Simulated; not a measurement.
The calculation used DFT PBE, scalar-relativistic, plane waves, PAW. All cells share a 420 eV cutoff and Γ-centred k meshes spaced about 0.3 Å⁻¹ or finer (0.25 for metals, 2π included). Collinear spin where magnetic atoms keep a moment.

Relaxed structures of ScTiSe3, with energies over the first row. Coordination counts Se atoms around Sc and Ti (those within 1.25 times the shortest such distance or 1.15 times the sum of covalent radii).

```
#  form                    sites  V (Å³/atom)  coordination  ΔE (meV/atom)                             moments
1  P4mm  Sc 1b; Ti 1a; Se 2c, 1a         27.4    Sc 4, Ti 5              0  ferromagnetic moments up to 0.6 μB
2   R32      Sc 3b; Ti 3a; Se 9d         26.9    Sc 6, Ti 3             76  ferromagnetic moments up to 0.8 μB
```

A further structure, relaxed alike (ferromagnetic moments up to 0.9 μB):

```cif
data_structure
_symmetry_space_group_name_H-M 'P4mm'
_symmetry_Int_Tables_number 99
_cell_length_a 4.5973
_cell_length_b 4.5973
_cell_length_c 6.5449
_cell_angle_alpha 90.000
_cell_angle_beta 90.000
_cell_angle_gamma 90.000
_cell_volume 138.33
loop_
_atom_site_label
_atom_site_type_symbol
_atom_site_symmetry_multiplicity
_atom_site_Wyckoff_symbol
_atom_site_fract_x
_atom_site_fract_y
_atom_site_fract_z
_atom_site_occupancy
Sc1 Sc 1 a 0.00000 0.00000 0.04048 1
Ti1 Ti 1 b 0.50000 0.50000 0.43598 1
Se1 Se 2 c 0.50000 0.00000 0.23774 1
Se2 Se 1 a 0.00000 0.00000 0.65626 1
```

Question: Where does it fall in the ranking, and at what energy?

Answer: It is the highest, 113 meV/atom above row 1, with space group P4mm (No. 99) and 27.7 Å³/atom. Counting Se atoms around Sc and Ti, this cell has Sc 5, Ti 4 and row 1 has Sc 4, Ti 5. Around Sc lie 5 Se at 2.51–2.64 Å; Ti has 4 Se at 2.64 Å; Se on a site of symmetry 2mm is surrounded by 2 Sc at 2.64 Å and 2 Ti at 2.64 Å; Se on a site of symmetry 4mm has 1 Sc at 2.51 Å.

Weakly bound directions are ill-defined at this level, which has no dispersion term (P4mm at 27.7 Å³/atom), and this can change margins and order among such cells. Another magnetic order may lie lower. Cells relaxed within their symmetry can be saddle points.

Cost: 3 of the runs behind this (PBE cell relaxation; inputs of 5 atoms) took 4.5 to 10 min of wall time each, on one thread of Arm Neoverse V2. Launch command: `dft run input.yaml --threads 1 --pin off --max-ram 2560MiB --backend cpu --events-out ev --progress --plain --runs-dir out`. The hosts were shared, so the times are rough. The program was a development build.
